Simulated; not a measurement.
Formation energy of BaC2 in the CaC2-type structure

Computed with an electronic-structure code (plane waves, PAW, 420 eV cutoff): PBE, scalar-relativistic, no spin polarisation, Γ-centred 12×12×12 mesh, 0.05 eV Gaussian smearing. The datasets are the program's generated set soft_2.

The start was a prototype's sites filled with these elements, not a measured cell.

Symmetry: I4/mmm, No. 139, tetragonal system. The conventional cell has a = 4.392 Å, b = 4.392 Å, c = 7.236 Å, α = 90.00°, β = 90.00°, γ = 90.00°. Around Ba (site symmetry 4/mmm) lie 10 C at 2.99 to 3.17 Å. C (site symmetry 4mm) has 1 C at 1.26 Å as nearest neighbours. (Shells end 15 % past the nearest neighbour.)

The elements were computed in their standard states with the same datasets, cutoff and functional. Absolute energies hang on the potentials; compare differences alone.

Energy of the relaxed cell (3 atoms, smearing extrapolated to zero): -6451.218 eV. Elements, in eV/atom: Ba -5949.540, C -250.944.

What is the formation energy?

[-6451.218 − (1 × -5949.540 + 2 × -250.944)] / 3 = 0.07 eV/atom, or 7 kJ per mole of atoms.

The value is for 0 K, without zero-point energy. A positive value means that this structure is unstable even against the elements at this level.

No spin–orbit coupling, a notable omission for heavy elements.

Run time: the PBE single point behind this (3 atoms in its input) took 40 s of wall time on 2 threads of Arm Neoverse V1, with a peak memory of 0.64 GiB. Launch command: `dft run input.yaml --threads 2 --pin off --max-ram 2662MiB --backend cpu --events-out ev --progress --plain --runs-dir out`. The host was shared, and the program was a development build.
